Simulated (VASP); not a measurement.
GaN, 2 atoms in the cell. The cell holds a slab with vacuum, 2 atoms: a = 3.206 Å, b = 3.206 Å, c = 17.500 Å, α = 90.00°, β = 90.00°, γ = 120.00°. The cell was built by a generator and needn't be a form met in nature. The cell isn't the ideal one: the upper layer alone in the bilayer's cell.

* Program: VASP 6.6.1
* Task: single point
* Functional: PBE
* Dispersion: D3(BJ)
* Potentials or basis: VASP PAW PBE potentials, release 64 (Ga_d, N)
* Cutoff: 520 eV
* k mesh: 9 × 9 × 1
* Occupations: gaussian, width 0.05 eV
* Spin: no spin polarisation
* Dipole correction: yes
* Further INCAR settings: ALGO = Normal; EDIFF = 1e-06; NBANDS = 16

Potentials or basis: VASP PAW PBE potentials, release 64 (Ga_d, N).

Command:

```sh
$ cat potpaw_PBE.64/Ga_d/POTCAR potpaw_PBE.64/N/POTCAR > POTCAR
$ mpirun -np 1 vasp_std > vasp.out
```

Hardware: 1 thread of Intel(R) Xeon(R) Platinum 8259CL CPU @ 2.50GHz (Skylake/Cascade Lake), with other jobs on the host.

Task: How long does it take, and how much memory?

Result: Run time: 38 s on 1 thread of Intel(R) Xeon(R) Platinum 8259CL CPU @ 2.50GHz (Skylake/Cascade Lake) (shared host), peak memory 0.26 GiB. Counts: scf iterations 22, k points 12.
